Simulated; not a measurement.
# Cu started on a Li site next to a F vacancy in rocksalt LiF, 63 atoms, charge +1

All numbers come from an electronic-structure code (PAW, plane waves, no spin–orbit coupling) at the single k point (¼, ¼, ¼) without its symmetry partners. The atoms were relaxed with PBEsol in a fixed cell; other functionals are single points on those atoms unless said otherwise. The valence top and gap of the host come from its small cell on a dense mesh, with the band extrema sought between the mesh points, lined up by the mean potential, PBEsol gap 9.05 eV, HSE06 gap 11.54 eV, r²SCAN gap 10.20 eV. The charge correction uses an assumed dielectric constant of 9.0.

Relaxed structure:

```cif
data_structure
_symmetry_space_group_name_H-M 'P 1'
_symmetry_Int_Tables_number 1
_cell_length_a 8.0152
_cell_length_b 8.0152
_cell_length_c 8.0152
_cell_angle_alpha 90.000
_cell_angle_beta 90.000
_cell_angle_gamma 90.000
_cell_volume 514.92
loop_
_atom_site_label
_atom_site_type_symbol
_atom_site_fract_x
_atom_site_fract_y
_atom_site_fract_z
_atom_site_occupancy
F1 F 0.25019 0.99977 0.99975 1
F2 F 0.24848 0.99976 0.49976 1
F3 F 0.24872 0.49978 0.99974 1
F4 F 0.75118 0.99979 0.99977 1
F5 F 0.75214 0.99979 0.49976 1
F6 F 0.75170 0.49978 0.99977 1
F7 F 0.75496 0.49984 0.49983 1
F8 F 0.00190 0.25101 0.99976 1
F9 F 0.00645 0.25531 0.49976 1
F10 F 0.00191 0.74854 0.99978 1
F11 F 0.00643 0.74428 0.49977 1
F12 F 0.49943 0.24967 0.99974 1
F13 F 0.49539 0.24227 0.49967 1
F14 F 0.49942 0.74988 0.99978 1
F15 F 0.49550 0.75726 0.49987 1
F16 F 0.00190 0.99977 0.25090 1
F17 F 0.00191 0.99979 0.74862 1
F18 F 0.00636 0.49978 0.25519 1
F19 F 0.00634 0.49979 0.74437 1
F20 F 0.49946 0.99975 0.24922 1
F21 F 0.49946 0.99980 0.75030 1
F22 F 0.49484 0.49968 0.24374 1
F23 F 0.49496 0.49987 0.75574 1
F24 F 0.25133 0.25491 0.25491 1
F25 F 0.25136 0.25496 0.74457 1
F26 F 0.25137 0.74461 0.25496 1
F27 F 0.25134 0.74460 0.74456 1
F28 F 0.75016 0.25139 0.25128 1
F29 F 0.75013 0.25138 0.74823 1
F30 F 0.75013 0.74816 0.25128 1
F31 F 0.75016 0.74823 0.74830 1
Li1 Li 0.99935 0.99978 0.99975 1
Li2 Li 0.99767 0.99976 0.49976 1
Li3 Li 0.99753 0.49978 0.99972 1
Li4 Li 0.98271 0.49977 0.49975 1
Li5 Li 0.50213 0.99978 0.99976 1
Li6 Li 0.50400 0.99978 0.49976 1
Li7 Li 0.50377 0.49978 0.99976 1
Li8 Li 0.24991 0.24687 0.99973 1
Li9 Li 0.24856 0.22863 0.49972 1
Li10 Li 0.24992 0.75268 0.99977 1
Li11 Li 0.24858 0.77090 0.49978 1
Li12 Li 0.75167 0.24867 0.99975 1
Li13 Li 0.75230 0.24761 0.49976 1
Li14 Li 0.75168 0.75089 0.99977 1
Li15 Li 0.75231 0.75196 0.49979 1
Li16 Li 0.24989 0.99976 0.24689 1
Li17 Li 0.24991 0.99978 0.75262 1
Li18 Li 0.24823 0.49973 0.22867 1
Li19 Li 0.24827 0.49980 0.77080 1
Li20 Li 0.75174 0.99978 0.24865 1
Li21 Li 0.75175 0.99980 0.75088 1
Li22 Li 0.75248 0.49977 0.24773 1
Li23 Li 0.75247 0.49982 0.75179 1
Li24 Li 0.00070 0.24960 0.24964 1
Li25 Li 0.00072 0.24963 0.74985 1
Li26 Li 0.00071 0.74994 0.24967 1
Li27 Li 0.00072 0.74995 0.74986 1
Li28 Li 0.50104 0.24519 0.24547 1
Li29 Li 0.50106 0.24523 0.75401 1
Li30 Li 0.50107 0.75433 0.24551 1
Li31 Li 0.50110 0.75437 0.75404 1
Cu1 Cu 0.48330 0.49975 0.49972 1
```

Chemical potentials μ are those of reference phases of the elements at zero temperature by the same functional (the usual solids, diamond for C, grey Sn, and the molecules H2, N2, O2, F2, Cl2, Br2 and S8).

```tsv
functional	E(defect) − E(host) − Σ nμ + q·E_VBM (eV)	monopole (eV)	alignment (eV)	formation energy at E_F = VBM (eV)	moment (μB)	wall time, shared host
PBEsol	5.07	0.28	0.13	5.48	0 (no spin)	31 s on 8 threads of Neoverse-V1 (relaxation)
HSE06	3.32	0.28	0.14	3.74	0 (no spin)	2.1 min on 8 threads of Neoverse-V1
r²SCAN	4.95	0.28	0.14	5.37	0 (no spin)	22 s on 8 threads of Neoverse-V1
```

Q: How does the monopole term follow by hand for this cubic cell?

A: q²·α·e²/(4πε₀)/(2εL) with the Madelung constant α = 2.837 and e²/4πε₀ = 14.40 eV·Å: 1 × 2.837 × 14.40 / (2 × 9.0 × 8.015) = 0.28 eV.

HSE06 one-electron levels near the gap (the ten most localised at most), from the host's valence top, not corrected for the charge's images:

| level (eV) | spin | filling | atoms sharing it | element of the atom with most weight |
| --- | --- | --- | --- | --- |
| 3.23 | both | 2.00 | 1.1 | Cu |
| 3.23 | both | 2.00 | 1.1 | Cu |
| 3.57 | both | 2.00 | 1.3 | Cu |
| 3.58 | both | 2.00 | 1.2 | Cu |
| 4.40 | both | 2.00 | 1.4 | Cu |
| 8.39 | both | 0.00 | 7.5 | Cu |
| 11.70 | both | 0.00 | 20.2 | spread |

r²SCAN one-electron levels near the gap (the ten most localised at most), from the host's valence top, not corrected for the charge's images:

| level (eV) | spin | filling | atoms sharing it | element of the atom with most weight |
| --- | --- | --- | --- | --- |
| -0.05 | both | 2.00 | 20.0 | spread |
| -0.05 | both | 2.00 | 21.6 | spread |
| -0.04 | both | 2.00 | 24.8 | spread |
| 3.52 | both | 2.00 | 1.1 | Cu |
| 3.52 | both | 2.00 | 1.1 | Cu |
| 3.62 | both | 2.00 | 1.3 | Cu |
| 3.95 | both | 2.00 | 1.2 | Cu |
| 4.80 | both | 2.00 | 1.3 | Cu |
| 6.87 | both | 0.00 | 6.5 | Cu |
| 10.21 | both | 0.00 | 17.2 | Cu |

All elements are taken at their own reference at once; growth conditions shift these energies, within the limits that competing phases set.

The runs had no spin; a d shell or close levels can favour a state with a moment.

One k point and a cell of this size can leave errors of several tenths of an eV in such numbers.
